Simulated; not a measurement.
Zn started at a second open point in chalcopyrite CuGaSe2, 65 atoms, charge +2

Computed with DFT, PBEsol, PAW, plane waves.

Command:

```sh
dft run in.yaml --threads 8 --pin off --max-ram 118750MiB --runs-dir r --events-out ev --progress --plain --backend cuda --devices 0, --max-vram 170GiB
```

The input less its lattice and atoms:

```yaml
crystal:
  symmetry: { detect: false }
kpoints:
  mp_grid: { grid: [1, 1, 1], shift: [0.25, 0.25, 0.25] }
hamiltonian:
  xc: pbesol
total_charge: 2
scf:
  occupations: { method: fermi_dirac, width: 0.01 }
relax:
  f_tol: 0.03
  max_steps: 80
  escape_saddle: false
  adjacent_minimum: "off"
output:
  forces: true
  eigenvalues: true
  populations: true
  charged_corrections: { epsilon: 11 }
```

Start:

```xyz
65
Lattice="11.1397 -0.0001 0.0000 -0.0001 11.1397 0.0000 0.0000 0.0000 11.0709" Properties=species:S:1:pos:R:3 pbc="T T T"
Cu   11.1191   11.1200   11.0617
Cu    0.0115    5.5954    0.0116
Cu    5.5599    0.0148   11.0408
Cu    5.5600    5.5765    0.0173
Cu   11.1338    2.7846    2.7462
Cu   11.1148    8.3376    2.7483
Cu    5.5633    2.7941    2.7597
Cu    5.5541    8.3272    2.7696
Cu    2.8018    0.0000    8.3152
Cu    2.7661    5.5748    8.2946
Cu    8.3381    0.0122    8.2860
Cu    8.3322    5.5390    8.3355
Cu    2.8101    2.8092    5.5249
Cu    2.7550    8.3510    5.5421
Cu    8.3574    2.7940    5.5574
Cu    8.3479    8.3363    5.5083
Ga   11.1335    0.0276    5.5056
Ga    0.0088    5.5734    5.5671
Ga    5.5632    0.0096    5.5265
Ga    5.5720    5.5328    5.5241
Ga    2.7888   11.1014    2.7783
Ga    2.8263    5.5813    2.7631
Ga    8.3569    0.0337    2.7562
Ga    8.3608    5.5772    2.7437
Ga    2.7881    2.7775    0.0183
Ga    2.7612    8.3384   11.0503
Ga    8.3709    2.7926   11.0639
Ga    8.3790    8.3199    0.0131
Ga   11.1270    2.8013    8.3083
Ga    0.0047    8.3288    8.3137
Ga    5.5677    2.7582    8.2781
Ga    5.5779    8.3470    8.3212
Se    1.3328    1.3948    1.3850
Se    1.3420    6.9362    1.3530
Se    6.8961    1.3781    1.3856
Se    6.9528    6.9601    1.3542
Se    1.4700    1.3888    6.9396
Se    1.4137    6.9596    6.9027
Se    7.0356    1.3686    6.9149
Se    6.9890    6.9655    6.9173
Se    4.2105    4.1903    1.3783
Se    4.2322    9.7388    1.4138
Se    9.8007    4.1862    1.3721
Se    9.8048    9.7846    1.3686
Se    4.2113    1.4213    4.1945
Se    4.2080    7.0198    4.1360
Se    9.7724    1.4464    4.1682
Se    9.7193    6.9896    4.1580
Se    1.3672    4.1207    4.1685
Se    1.3948    9.7140    4.1536
Se    6.9744    4.1603    4.1552
Se    7.0075    9.7189    4.1480
Se    4.1943    1.3464    9.6918
Se    4.1871    6.8946    9.6874
Se    9.7650    1.3345    9.6979
Se    9.7152    6.9166    9.6593
Se    4.1062    4.1951    6.9218
Se    4.1404    9.7578    6.9195
Se    9.6623    4.1763    6.9193
Se    9.7232    9.7247    6.8950
Se    1.3887    4.2204    9.7036
Se    1.3712    9.7894    9.6899
Se    6.9789    4.2448    9.6906
Se    6.9646    9.7860    9.7131
Zn    5.5881    5.5905    8.2486
```

Steps:

```json
{"step": "start", "energy less the first (eV)": "0.000", "largest force component (eV/Å)": "1.585"}
{"step": "1", "energy less the first (eV)": "-0.902", "largest force component (eV/Å)": "0.363"}
{"step": "2", "energy less the first (eV)": "-1.077", "largest force component (eV/Å)": "0.200"}
{"step": "3", "energy less the first (eV)": "-1.109", "largest force component (eV/Å)": "0.093"}
{"step": "4", "energy less the first (eV)": "-1.115", "largest force component (eV/Å)": "0.023"}
```

A structure on the way, about -1.08 eV from the start:

```
Cu Ga Se Zn
1.0
    11.13973   -0.00011   -0.00002
    -0.00011   11.13973   -0.00002
    -0.00002   -0.00002   11.07085
Cu Ga Se Zn
16 16 32 1
Direct
  0.99837 0.99904 0.00150
  0.00149 0.50121 0.99754
  0.50021 0.00189 0.00129
  0.49923 0.50184 0.99379
  0.00219 0.24874 0.25077
  0.99807 0.74924 0.25224
  0.50041 0.25071 0.24633
  0.49839 0.74715 0.24867
  0.24740 0.99984 0.74935
  0.25798 0.50073 0.74988
  0.75196 0.00118 0.74950
  0.74308 0.49557 0.75339
  0.24506 0.24625 0.49530
  0.24630 0.75056 0.49983
  0.75205 0.25063 0.50056
  0.75540 0.75482 0.49624
  0.00027 0.00032 0.49978
  0.00065 0.49987 0.50246
  0.50010 0.99996 0.49621
  0.50041 0.49986 0.48218
  0.24861 0.00234 0.25147
  0.24950 0.49934 0.24762
  0.75149 0.99758 0.25292
  0.75150 0.50091 0.24847
  0.24962 0.25121 0.00059
  0.23850 0.76166 0.01355
  0.76392 0.24009 0.01315
  0.75211 0.74942 0.00150
  0.00107 0.25345 0.75037
  0.00002 0.74707 0.75052
  0.50248 0.23181 0.75067
  0.49920 0.77092 0.75079
  0.12090 0.12462 0.12360
  0.11635 0.62319 0.12633
  0.62230 0.12237 0.12719
  0.62067 0.62291 0.12239
  0.12679 0.12539 0.62630
  0.13148 0.62318 0.62634
  0.63272 0.12070 0.62078
  0.62428 0.62959 0.62190
  0.38025 0.37669 0.12193
  0.37989 0.87738 0.12816
  0.88501 0.37722 0.12715
  0.87945 0.87384 0.12640
  0.37649 0.13110 0.37322
  0.37051 0.63121 0.37205
  0.87526 0.12861 0.37532
  0.87467 0.62672 0.37661
  0.12443 0.37223 0.37418
  0.12367 0.87105 0.37384
  0.62762 0.36705 0.37020
  0.62262 0.86741 0.37377
  0.37091 0.11626 0.87669
  0.37149 0.63682 0.87813
  0.87766 0.12016 0.87323
  0.87129 0.61864 0.87298
  0.37464 0.36811 0.61933
  0.36640 0.87848 0.61985
  0.86910 0.37563 0.62561
  0.87293 0.87425 0.62667
  0.12887 0.38074 0.87319
  0.12191 0.87949 0.87418
  0.62752 0.36360 0.88060
  0.62929 0.88400 0.87917
  0.50054 0.49982 0.75404
```

End:

```xyz
65
Lattice="11.1397 -0.0001 0.0000 -0.0001 11.1397 0.0000 0.0000 0.0000 11.0709" Properties=species:S:1:pos:R:3 pbc="T T T"
Cu   11.1288    0.0056    0.0234
Cu    0.0029    5.5761   10.9981
Cu    5.5702    0.0140    0.0355
Cu    5.5633    5.5896   10.9417
Cu    0.0194    2.7708    2.7917
Cu   11.1293    8.3544    2.8024
Cu    5.5762    2.8172    2.7263
Cu    5.5783    8.3097    2.7417
Cu    2.7473   11.1276    8.3100
Cu    2.9348    5.5874    8.3091
Cu    8.4032   11.1374    8.3141
Cu    8.2321    5.5412    8.3113
Cu    2.7028    2.7210    5.4921
Cu    2.7494    8.3542    5.5331
Cu    8.3788    2.7928    5.5359
Cu    8.4425    8.4418    5.4960
Ga    0.0069    0.0019    5.5375
Ga    0.0020    5.5704    5.5564
Ga    5.5712    0.0035    5.4907
Ga    5.5755    5.5710    5.3513
Ga    2.7789    0.0428    2.7936
Ga    2.7740    5.5552    2.7361
Ga    8.3671   11.1002    2.8062
Ga    8.3719    5.5835    2.7461
Ga    2.7846    2.7969    0.0036
Ga    2.6376    8.4855    0.1706
Ga    8.5185    2.6685    0.1669
Ga    8.3748    8.3463    0.0132
Ga    0.0084    2.8434    8.3071
Ga    0.0089    8.2975    8.3118
Ga    5.5965    2.5748    8.3008
Ga    5.5545    8.5921    8.3050
Se    1.3458    1.3930    1.3710
Se    1.2786    6.9285    1.3947
Se    6.9292    1.3598    1.4190
Se    6.9108    6.9258    1.3376
Se    1.4077    1.3936    6.9462
Se    1.4682    6.9287    6.9312
Se    7.0569    1.3304    6.8724
Se    6.9275    7.0107    6.8832
Se    4.2348    4.2053    1.3369
Se    4.2279    9.7702    1.4304
Se    9.8656    4.2070    1.4051
Se    9.7945    9.7342    1.3964
Se    4.1998    1.4798    4.1365
Se    4.1255    7.0215    4.1134
Se    9.7464    1.4223    4.1562
Se    9.7393    6.9907    4.1686
Se    1.3844    4.1386    4.1492
Se    1.3849    9.7114    4.1403
Se    6.9972    4.1007    4.1013
Se    6.9315    9.6512    4.1402
Se    4.1308    1.2872    9.7035
Se    4.1352    7.1297    9.7217
Se    9.7800    1.3521    9.6702
Se    9.6854    6.8829    9.6513
Se    4.1915    4.0973    6.8526
Se    4.0736    9.7941    6.8548
Se    9.6716    4.1920    6.9217
Se    9.7386    9.7354    6.9463
Se    1.4527    4.2505    9.6573
Se    1.3461    9.7875    9.6861
Se    6.9894    4.0263    9.7351
Se    7.0087    9.8520    9.7314
Zn    5.5621    5.5627    8.3927
```

The run converged.

Time: 7.2 s of wall time on one NVIDIA GB200 with 8 processor threads, on a host shared with other runs; peak host memory 2.2 GiB.

(1) How much energy did the relaxation gain, and which atom moved most?

The one k point has no symmetry partners, which can distort the end along one axis.

Answers

(1) 1.11 eV in 4 steps, from a start with small random displacements (neighbours that lie too close to an added atom are first pushed off); atom 26 (Ga) moved 0.27 Å, the median atom 0.06 Å (drift of the whole cell removed).
